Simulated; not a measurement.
# Forms of Zn6O: one energy to predict

Level of theory: DFT PBE, scalar-relativistic, plane waves, PAW. All cells share a 420 eV cutoff and Γ-centred k meshes spaced about 0.3 Å⁻¹ or finer (0.25 for metals, 2π included). No spin polarisation.

These are static total energies at zero pressure. Rows are sorted by volume; energies count from the lowest form computed. Coordination counts Zn atoms around O (those within 1.25 times the shortest such distance or 1.15 times the sum of covalent radii, 1.27 where that leaves under three).

```tsv
row	form	source	atoms	coordination	V (Å³/atom)	gap on mesh (eV)	ΔE (meV/atom)
1	P-3m1	invented	7	O 6	14.0	0	13
2	R-3m	invented	7	O 2	14.4	0	132
3	P-31c	invented	14	O 6	14.4	0	?
4	R-3	invented	7	O 6	14.4	0	100
5	P3m1	invented	7	O 4	14.7	0	0
6	I4/mmm	invented	7	O 4	16.9	0	79
```

The cell of row 3:

```
Zn O
1.0
     5.07738    0.00000    0.00000
    -2.53869    4.39714    0.00000
     0.00000    0.00000    9.02967
Zn O
12 2
Direct
  0.97124 0.66227 0.38146
  0.33773 0.02876 0.11854
  0.69103 0.02876 0.38146
  0.97124 0.30897 0.11854
  0.33773 0.30897 0.38146
  0.69103 0.66227 0.11854
  0.66227 0.69103 0.61854
  0.02876 0.69103 0.88146
  0.30897 0.33773 0.88146
  0.02876 0.33773 0.61854
  0.30897 0.97124 0.61854
  0.66227 0.97124 0.88146
  0.33333 0.66667 0.25000
  0.66667 0.33333 0.75000
```

Problem. How far above the lowest form does the open row lie?

Solution. 100 meV/atom, which puts it above row 6 and level, within the accuracy, with row 4. Counting Zn atoms around O, row 3 has O 6 and the lowest form (row 5) has O 4.

An observed structure of this formula, if there is one, may be missing.

The k mesh leaves some 4 meV/atom of noise in the energy of each metallic cell. Cells relaxed within their symmetry can be saddle points. Some types were kept out of the candidates beforehand, so the set may lack a known form.

The open row's cell is an hcp-like zinc lattice with oxygen in octahedral holes of every second interlayer gap, the ordering familiar from the suboxides of titanium and zirconium. Row 4, with the same volume and oxygen coordination, is probably a stacking variant, which would explain the near-equal energies.

Zinc gains less from this arrangement than the group 4 metals do: its d shell is filled, and in ZnO it bonds to oxygen tetrahedrally. The fourfold coordination in the lowest form fits that preference, but coordination alone doesn't set the order. Row 6 is also fourfold yet lies at 79 meV/atom, while sixfold row 1 lies at only 13 meV/atom, so the zinc framework and the distribution of oxygen must matter too. The absence of a gap throughout is expected, since one oxide ion can take up only a small part of the zinc 4s electrons.

The ranking doesn't show that any form would survive against separation into zinc and ZnO, the expected outcome at this composition.

Wall-clock times, where recorded: PBE cell relaxation (12 runs, 7 to 14 atoms), 29 s to 3.9 min each on one thread; PBE phonon run, 11 min on 3 threads. They ran on Arm Neoverse V2. Launch command of the longest: `dft run input.yaml --threads 3 --pin off --max-ram 7680MiB --backend cpu --events-out ev --progress --plain --runs-dir out`. The times give a sense of scale, and aren't a controlled comparison. The hosts were shared, so the times are rough. The program was a development build.
